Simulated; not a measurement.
input.yaml

```yaml
crystal:
  lattice:
    - [4.5273419546, 0.0, 0.0]
    - [-2.2636709773, 3.9207931443, 0.0]
    - [0.0, 0.0, 14.7862988236]
  atoms:
    - { symbol: K, position: [0.0, 0.0, 0.0] }
    - { symbol: K, position: [0.0, 0.0, 0.5] }
    - { symbol: K, position: [0.3333333333, 0.6666666667, 0.25] }
    - { symbol: K, position: [0.6666666667, 0.3333333333, 0.75] }
hamiltonian:
  xc: pbesol
  pseudopotentials:
    kind: paw
    paw:
      K: "pseudopotentials/K.paw"
basis:
  ecutwfc: 420
  fft_grid_basis: typed
kpoints:
  mp_grid: { grid: [9, 9, 3], shift: [0, 0, 0] }
magnetization:
  spin_polarized: false
scf:
  occupations: { method: fermi_dirac, width: 0.1 }
  lower_state_search: "off"
output:
  stress: true
```

Output

```
Warning: the record states the generating functional pbe (its physics header spells it `PBE`), which answers neither for hamiltonian.xc's functional nor for the pbesol family's — results may be inconsistent (PPs are generated against a specific XC)
Engine: dft, aarch64-unknown-linux-gnu
Pseudopotentials: kind: paw
Pseudopotential: K, paw, valence charge 9, recommended cutoff 420 eV (normal) 
Functional definition: PBEsol
  exchange = pbesol_x
  correlation = pbesol_c
Crystal: 4 atoms, lattice volume = 262.468 Å³
Basis set: ecut = 420 eV, 5107 PW (Γ)
Bands: 22, of which v1, the nominal top of the filled ones, is band 18 counted from 1 (17 counted from 0)
Symmetry: 24 space group operations
Space group: P63/mmc (ITA 194), of the structure as read, at distance tolerance 6.4e-5 Å
k-points: 24 of 243
Non-local potential: K, projectors of the file, l = 0: 3, l = 1: 2, l = 2: 2
PAW form: soft (Blöchl's): semilocal exchange-correlation on the pseudo side does not see the compensation charge
PAW frozen core: K, regenerated for the run's functional, and the local potential with it (the file was generated under x = pbe(κ = 0.804, μ = 0.2195149727645171), c = pbe(β = 0.06672455060314922))
PAW one-centre angular grid: K, 110 points (default); XC on 64 Gauss nodes
Initial density: superposition of atomic densities (neutral atoms: chi_scale 0, normalization atom), corrected by the library's trained network
Initial wavefunctions: pseudopotential atomic-orbital guess
Functional: x = pbesol(κ = 0.804, μ = 0.12345679012345678), c = pbesol(β = 0.046)
SCF iter   1: F=—  HF=-6064.140012 eV  |F-HF|=—  |Δ(HF+E_count)|=         —  Δρ=1.16e-3  dr2=1.33e-3  ethr=1.77e-3  ⟨swp⟩=6.5  Hψ=2752  notcnv=0
SCF iter   2: F=—  HF=-6064.139562 eV  |F-HF|=—  |Δ(HF+E_count)|=   4.50e-4  Δρ=5.85e-4  dr2=3.04e-4  ethr=3.69e-6  ⟨swp⟩=2.4  Hψ=1175  notcnv=0
SCF iter   3: F=—  HF=-6064.139545 eV  |F-HF|=—  |Δ(HF+E_count)|=   1.67e-5  Δρ=6.76e-5  dr2=1.28e-5  ethr=8.44e-7  ⟨swp⟩=2.8  Hψ=970  notcnv=0
SCF iter   4: F=—  HF=-6064.139596 eV  |F-HF|=—  |Δ(HF+E_count)|=   5.05e-5  Δρ=1.88e-5  dr2=2.66e-6  ethr=3.56e-8  ⟨swp⟩=1.6  Hψ=555  notcnv=0
SCF iter   5: F=—  HF=-6064.139596 eV  |F-HF|=—  |Δ(HF+E_count)|=   1.16e-7  Δρ=5.17e-6  dr2=1.54e-7  ethr=7.38e-9  ⟨swp⟩=2.6  Hψ=906  notcnv=0
SCF iter   6: F=-6064.139596 eV  HF=-6064.139596 eV  |F-HF|=1.51e-8  |Δ(HF+E_count)|=   3.12e-8  Δρ=1.58e-6  dr2=3.19e-8  ethr=2.78e-10  ⟨swp⟩=3.6  Hψ=1553  notcnv=0
SCF 1 converged in 6 iterations: F = -6064.139596 eV  dr2 = 3.19e-8
SCF converged after 6 iterations
Free energy (F): -6064.139596 eV
Harris-Foulkes:  -6064.139596 eV  (|F-HF|=1.51e-8)
Internal energy: -6064.039666 eV  (E = F + TS)
E sigma→0 (E₀):  -6064.089631 eV
Entropy (-TS):   -0.099930 eV (-24.983 meV/atom)
Fermi energy:    2.207158 eV
--- Per-component energies (eV) ---
  E_band       = -550.860849
  E_kinetic    = 1008.683757
  E_local      = -2915.105338  (includes V_loc(G=0)·N_el)
  E_nonlocal   = 55.547195
  E_hartree    = 1032.625604
  E_xc         = -528.450487
  E_vxc        = -647.439385  (∫ρ·V_xc dr)
  E_paw        = -3047.352208  (= ΣΔE_a)
  E_vpaw       = -117.800324  (= ΣTr[D̂ρ^β])
  E_aug_tail   = -0.000013  (compensation charges beyond the density's cutoff)
  E_ewald      = -1670.419715
  E_core_change = 0.431541  (= ΣΔE_core)
  E_smearing   = -0.099930  (= −TS)
  E_closure    = -0.000000  (closes the sum)
  Σ components = -6064.139596   (vs F -6064.139596, Δ=0.00e0)
--- Stress (GPa, compression-positive) ---
        0.333125       0.000000      -0.000000
        0.000000       0.333125      -0.000000
       -0.000000      -0.000000       0.399497
  P = ⅓ Tr σ = 0.3552 GPa (3.552 kbar)
```

Timing: the PBEsol equation of state behind this (4 atoms in its input) needed 2.7 s of wall time on 2 threads (processor not recorded). The program was a development build.
